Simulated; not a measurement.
Input

```yaml
crystal:
  lattice:
    - [0.0, 2.5175937382, 2.5175937382]
    - [2.5175937382, 0.0, 2.5175937382]
    - [2.5175937382, 2.5175937382, 0.0]
  atoms:
    - { symbol: Pb, position: [0.0, 0.0, 0.0] }
hamiltonian:
  xc: pbe
  pseudopotentials:
    kind: paw
    paw:
      Pb: "pseudopotentials/Pb.paw"
basis:
  ecutwfc: 420
  fft_grid_basis: typed
kpoints:
  mp_grid: { grid: [11, 11, 11], shift: [0, 0, 0] }
magnetization:
  spin_polarized: false
scf:
  occupations: { method: cold, width: 0.2 }
  lower_state_search: "off"
output:
  stress: true
```

and its output:

```
Engine: dft, x86_64-unknown-linux-gnu
Pseudopotentials: kind: paw
Pseudopotential: Pb, paw, valence charge 14, recommended cutoff 420 eV (normal) 
Functional definition: PBE
  parameter kappa = 0.804
  parameter beta = 0.06672455060314922
  exchange = pbe_x(kappa = kappa, mu = beta*pi^2/3)
  correlation = pbe_c(beta = beta)
Crystal: 1 atoms, lattice volume = 31.914 Å³
Basis set: ecut = 420 eV, 609 PW (Γ)
Bands: 11, of which v1, the nominal top of the filled ones, is band 7 counted from 1 (6 counted from 0)
Symmetry: 48 space group operations
Space group: Fm-3m (ITA 225), of the structure as read, at distance tolerance 3.2e-5 Å
k-points: 56 of 1331
Non-local potential: Pb, projectors of the file, l = 0: 2, l = 1: 2, l = 2: 2, l = 3: 2
PAW form: soft (Blöchl's): semilocal exchange-correlation on the pseudo side does not see the compensation charge
PAW one-centre angular grid: Pb, 590 points (default); XC on 64 Gauss nodes
Initial density: superposition of atomic densities (neutral atoms: chi_scale 0, normalization atom), corrected by the library's trained network
Initial wavefunctions: pseudopotential atomic-orbital guess
Functional: x = pbe(κ = 0.804, μ = 0.2195149727645171), c = pbe(β = 0.06672455060314922)
SCF iter   1: F=—  HF=-11906.415762 eV  |F-HF|=—  |Δ(HF+E_count)|=         —  Δρ=4.01e-4  dr2=3.63e-5  ethr=1.77e-3  ⟨swp⟩=5.4  Hψ=3830  notcnv=0
SCF iter   2: F=—  HF=-11906.415331 eV  |F-HF|=—  |Δ(HF+E_count)|=   4.31e-4  S|Δr|=    0.00e0  Δρ=2.92e-4  dr2=2.01e-5  ethr=2.59e-7  ⟨swp⟩=2.8  Hψ=1638  notcnv=0
SCF iter   3: F=—  HF=-11906.415346 eV  |F-HF|=—  |Δ(HF+E_count)|=   1.47e-5  S|Δr|=    0.00e0  Δρ=9.98e-5  dr2=2.36e-6  ethr=1.43e-7  ⟨swp⟩=2.9  Hψ=985  notcnv=0
SCF iter   4: F=—  HF=-11906.415349 eV  |F-HF|=—  |Δ(HF+E_count)|=   3.43e-6  S|Δr|=    0.00e0  Δρ=3.19e-5  dr2=4.06e-7  ethr=1.68e-8  ⟨swp⟩=2.0  Hψ=711  notcnv=0
SCF iter   5: F=-11906.415349 eV  HF=-11906.415349 eV  |F-HF|=5.19e-8  |Δ(HF+E_count)|=   1.87e-7  S|Δr|=    0.00e0  Δρ=9.83e-6  dr2=4.37e-8  ethr=7.14e-10  ⟨swp⟩=4.2  Hψ=1997  notcnv=0
SCF 1 converged in 5 iterations: F = -11906.415349 eV  dr2 = 4.37e-8
SCF converged after 5 iterations
Stability not checked: this state was not tested for a lower state beside it, because cold or Methfessel-Paxton smearing, or corrected tetrahedra, fill the levels in a way that the test cannot read (fill_not_monotonic; see scf.lower_state_search)
Free energy (F): -11906.415349 eV
Harris-Foulkes:  -11906.415349 eV  (|F-HF|=5.19e-8)
Internal energy: -11906.417544 eV  (E = F + TS)
E sigma→0 (E₀):  -11906.416081 eV
Entropy (-TS):   0.002195 eV (2.195 meV/atom)
Fermi energy:    10.238168 eV
--- Per-component energies (eV) ---
  E_band       = -46.630600
  E_kinetic    = 288.328626
  E_local      = -1048.907369  (includes V_loc(G=0)·N_el)
  E_nonlocal   = 349.544992
  E_hartree    = 415.613924
  E_xc         = -220.518547
  E_vxc        = -132.143025  (∫ρ·V_xc dr)
  E_paw        = -10405.522480  (= ΣΔE_a)
  E_vpaw       = -334.673332  (= ΣTr[D̂ρ^β])
  E_aug_tail   = 0.000046  (compensation charges beyond the density's cutoff)
  E_ewald      = -1284.956736
  E_smearing   = 0.002195  (= −TS)
  E_closure    = 0.000000  (closes the sum)
  Σ components = -11906.415349   (vs F -11906.415349, Δ=0.00e0)
--- Stress (GPa, compression-positive) ---
       -0.152596      -0.000000      -0.000000
       -0.000000      -0.152596       0.000000
        0.000000      -0.000000      -0.152596
  P = ⅓ Tr σ = -0.1526 GPa (-1.526 kbar)
```

Launched by

```sh
dft run input.yaml --threads 1 --pin off --max-ram 3584MiB --backend cpu --events-out ev --progress --plain --runs-dir out
```

On 1 thread of Intel(R) Xeon(R) Platinum 8259CL CPU @ 2.50GHz (Skylake/Cascade Lake) (shared host) this took about 1.2 s of wall time and 1.2 s of CPU time.
